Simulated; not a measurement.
Theory: DFT PBE, scalar-relativistic, plane waves, PAW. Each cell gets a short relaxation within its symmetry: 420 eV, a coarse mesh through Γ, smearing of 0.15 eV, at most 16 steps to 0.08 eV/Å and 0.8 GPa. No spin polarisation. Energies are free energies per atom, good to about 0.1 eV/atom between metallic cells, end volumes are rough, and groups of ends are read at 0.1 Å.

Two trial cells of ZnCd3Se2S2, not yet relaxed:

A.

```xyz
8
Lattice="-3.2823 3.2823 4.9334 3.2823 -3.2823 4.9334 3.2823 3.2823 -4.9334" Properties=species:S:1:pos:R:3 pbc="T T T"
Zn    0.0000    0.0000    0.0000
Cd    0.0000    3.2823    0.0000
Cd    3.2823    0.0000    0.0000
Cd    0.0000    0.0000    4.9334
Se    0.0000    3.2823    2.4667
Se    3.2823    0.0000    2.4667
S     0.0000    0.0000    2.3782
S     0.0000    0.0000    7.4886
```

B.

```xyz
8
Lattice="3.5137 0.0000 0.0000 -1.7569 3.0430 0.0000 0.0000 0.0000 15.7199" Properties=species:S:1:pos:R:3 pbc="T T T"
Zn    0.0000    0.0000    9.2058
Cd    1.7569    1.0143    6.4391
Cd    1.7569    1.0143    1.3140
Cd    0.0000    0.0000   14.4828
Se    0.0000    2.0286    7.6952
Se    0.0000    2.0286    0.0334
S     0.0000    0.0000    3.8607
S     1.7569    1.0143   11.9887
```

Question: Compare their energies before and after the relaxation.

Answer: As given, A is lower by 0.45 eV/atom. Relaxed, B is lower by 0.67 eV/atom, so the order turns round. A goes from I4/mmm at 26.6 Å³/atom to I4/mmm at 24.3 Å³/atom and gains 0.11 eV/atom. B goes from P3m1 at 21.0 Å³/atom to P3m1 at 21.3 Å³/atom and gains 1.23 eV/atom. The closest pair in A goes from Zn–S at 2.38 Å to Zn–S at 2.19 Å. The closest pair in B goes from Cd–Se at 2.39 Å to Zn–Se at 2.66 Å. At the end: counting S or Se atoms around Cd and Zn (for each partner element, those within 1.25 times its shortest distance or 1.15 times the sum of covalent radii, where it is the nearest in units of that sum or under 1.3; the shortest distance is added where it exceeds 1.18 times the sum of covalent radii; a slash parts the counts of unlike sites), A has Zn 2, Cd 2/2 from 3.1 Å and B has Zn 6, Cd 6. The lowest end among all the guesses of this search lies 0.24 eV/atom under the better of the two.

Timing: of two of the runs behind this (PBE cell relaxation; inputs of 8 atoms), the shorter needed 22 s of wall time and the longer 31 s, on one thread of Intel Xeon 6975P-C (Granite Rapids). Launch command: `dft run input.yaml --threads 1 --pin off --max-ram 2560MiB --backend cpu --events-out ev --progress --plain --runs-dir out`. The hosts were shared, so the times are rough. The program was a development build.
